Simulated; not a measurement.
Computed with DFT PBE, scalar-relativistic, plane waves, PAW. Settings: cutoff 420 eV, Γ-centred meshes spaced at most about 0.3 Å⁻¹, and about 0.25 Å⁻¹ or finer for metals (2π included), Gaussian smearing. No spin polarisation.

Each guess is relaxed in cell and atoms at zero pressure, on a coarse mesh first where it starts far from rest and then on a converged one. The steps can't lower the symmetry of the start, but it can rise. Energies are static (0 K, no zero-point motion).

Two unrelaxed guesses for Si₃Br:

A.

Space group I4/mmm (No. 139). a = 4.100 Å, b = 4.100 Å, c = 9.027 Å, α = 90.00°, β = 90.00°, γ = 90.00°
| atom | site | symmetry | x | y | z |
| --- | --- | --- | --- | --- | --- |
| Si | 2b | 4/mmm | 0.5000 | 0.5000 | 0.0000 |
| Si | 4d | -4m2 | 0.0000 | 0.5000 | 0.2500 |
| Br | 2a | 4/mmm | 0.0000 | 0.0000 | 0.0000 |

B.

Space group Pm-3m (No. 221). a = 4.112 Å, b = 4.112 Å, c = 4.112 Å, α = 90.00°, β = 90.00°, γ = 90.00°
```
atom  site  symmetry       x       y       z
  Si    3c    4/mm.m  0.0000  0.5000  0.5000
  Br    1a      m-3m  0.0000  0.0000  0.0000
```

Question: Where do they end, and which end is lower?

Answer: A ends lower, by 171 meV/atom. A: I4/mmm at 19.0 Å³/atom → I4/mmm at 21.0 Å³/atom; B: Pm-3m at 17.4 Å³/atom → Pm-3m at 18.8 Å³/atom. Counting Si atoms around Br (those within 1.25 times the shortest such distance or 1.15 times the sum of covalent radii; the shortest distance is added where it is long for a bond), the end of A has Br 4 and the end of B has Br 12 from 3.0 Å. End of A. Conventional cell: a = 3.670 Å, c = 12.448 Å. Si on a site of symmetry 4/mmm is surrounded by 4 Br at 2.59 Å; Si on a site of symmetry -4m2 has 4 Si at 2.59 Å; Br has 4 Si at 2.59 Å. End of B. Conventional cell: a = 4.221 Å. Si is surrounded by 4 Br at 2.98 Å and 8 Si at 2.98 Å; Br is surrounded by 12 Si at 2.98 Å.

Ends held by symmetry can be saddle points. Neither end is the lowest form computed: that has space group R-3m (No. 166) and lies 1.01 eV/atom below the better end. Even the lowest of the cells shown lies +0.79 eV/atom against the elements. No dispersion correction is applied, so the spacing and binding between layers, chains or molecules are poorly described (I4/mmm), and this can change margins and order among such cells. In I4/mmm, Pm-3m an odd number of electrons in the primitive cell allows no gap without spin; a larger cell or a magnetic state could open one. Some types were kept out of the candidates beforehand, so the set may lack a known form.
